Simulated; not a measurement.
AlBSb2 (ordering on zincblende): the band gap by level of theory

All numbers come from an electronic-structure code. The calculation is non-magnetic, and the structure need not be a phase that has been made.

The cell is AlBSb2, ordered on the zincblende lattice (R3m) with 4 atoms a cell; cell and atoms were relaxed with r2SCAN. B is surrounded by 4 Sb at 2.29–2.43 Å; Al is surrounded by 4 Sb at 2.57–2.67 Å; Sb is surrounded by 3 B at 2.43 Å and 1 Al at 2.67 Å; Sb is surrounded by 1 B at 2.29 Å and 3 Al at 2.57 Å.

Space group R3m:H (No. 160). a = 4.030 Å, b = 4.030 Å, c = 20.267 Å, α = 90.00°, β = 90.00°, γ = 120.00°

| atom | site | symmetry | x | y | z |
| --- | --- | --- | --- | --- | --- |
| B | 3a | 3m | 0.0000 | 0.0000 | 0.0014 |
| Al | 3a | 3m | 0.3333 | 0.6667 | 0.1678 |
| Sb | 3a | 3m | 0.3333 | 0.6667 | 0.2998 |
| Sb | 3a | 3m | 0.0000 | 0.0000 | 0.1144 |

Gaps on the r2SCAN cell, each the least over its mesh and the special points:

| level | k mesh | gap (eV) | kind | edges | least direct gap (eV) | rough cost |
| --- | --- | --- | --- | --- | --- | --- |
| PBE | 8×8×8 | none (overlap 0.06) | – | – | – | 9 core-seconds |
| PBE+SOC | 8×8×8 | 0.02 | direct | Γ–T (0.50) | 0.02 | 50 core-seconds |
| r2SCAN | 8×8×8 | 0 | – | – | – | 20 core-seconds |

All runs use a smearing of 0.02 eV.
Wave cutoffs: 420 eV, 500 eV (r2SCAN).
Costs come from shared machines and give only the order; PBE's includes the band path.

r2SCAN gives a gap of zero: filled and empty bands touch at Γ. The PBE+SOC gap is direct at Γ–T (0.50 of the way from Γ): 0.02 eV. (With 0.02 eV of smearing so small a gap leaves both edges partly filled, and it could close between the points sampled.)

The levels disagree on the kind of gap: direct with PBE+SOC; zero gap with r2SCAN; no gap with PBE.

Only the levels marked +SOC include spin-orbit coupling.
